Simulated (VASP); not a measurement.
Wanted: the native input for a VASP 6.6.1 run.

| Property | Result |
| --- | --- |
| Task | single point |
| Functional | PBE |
| Potentials or basis | VASP PAW PBE potentials, release 64 (Be, S) |
| Cutoff | 520 eV |
| k mesh | 9 × 9 × 4 |
| Occupations | gaussian, width 0.02 eV |
| Spin | no spin polarisation |
| Dipole correction | no |
| Further INCAR settings | ALGO = Fast; EDIFF = 1e-06; NBANDS = 16 |

The structure of BeS lies in POSCAR:

```
BeS
1.0
    3.4392453168      0.0000000000      0.0000000000
   -1.7196226584      2.9784738142      0.0000000000
    0.0000000000      0.0000000000      5.6671438580
Be S
2 2
Direct
    0.3333333333      0.6666666667      0.6433126271
    0.6666666667      0.3333333333      0.1433126271
    0.3333333333      0.6666666667      0.0174697329
    0.6666666667      0.3333333333      0.5174697329
```

The cell was built by a generator and needn't be a form met in nature.

These files were run (other wordings do the same):

INCAR

```
ALGO     = Fast           # electronic algorithm
EDIFF    = 1E-6           # SCF threshold, eV
ENCUT    = 520            # plane-wave cutoff, eV
GGA      = PE             # functional
ISIF     = 2              # what is computed and relaxed
ISMEAR   = 0              # smearing method
LASPH    = True           # aspherical terms in the spheres
LCHARG   = False          # write CHGCAR
LREAL    = False          # projectors in reciprocal space
LWAVE    = False          # write WAVECAR
NBANDS   = 16             # bands
NELM     = 80             # most SCF steps
PREC     = Accurate       # precision mode
SIGMA    = 0.02           # smearing width, eV
```

KPOINTS

```
k-points
0
Gamma
  9 9 4
```

Potentials or basis: VASP PAW PBE potentials, release 64 (Be, S).

Command:

```sh
$ cat potpaw_PBE.64/Be/POTCAR potpaw_PBE.64/S/POTCAR > POTCAR
$ mpirun -np 1 vasp_std > vasp.out
```

It gave:

```yaml
Pressure: 0.0 GPa
Band_gap_on_the_k_mesh: 3.71 eV, indirect (least direct gap 5.09 eV)
```

Caveat: an odd mesh through Γ misses points on the zone boundary, where band edges often lie.

Wall time 20 s on 1 thread of AMD EPYC 9R45 96-Core Processor (Zen 5) (shared host), peak memory 0.15 GiB.
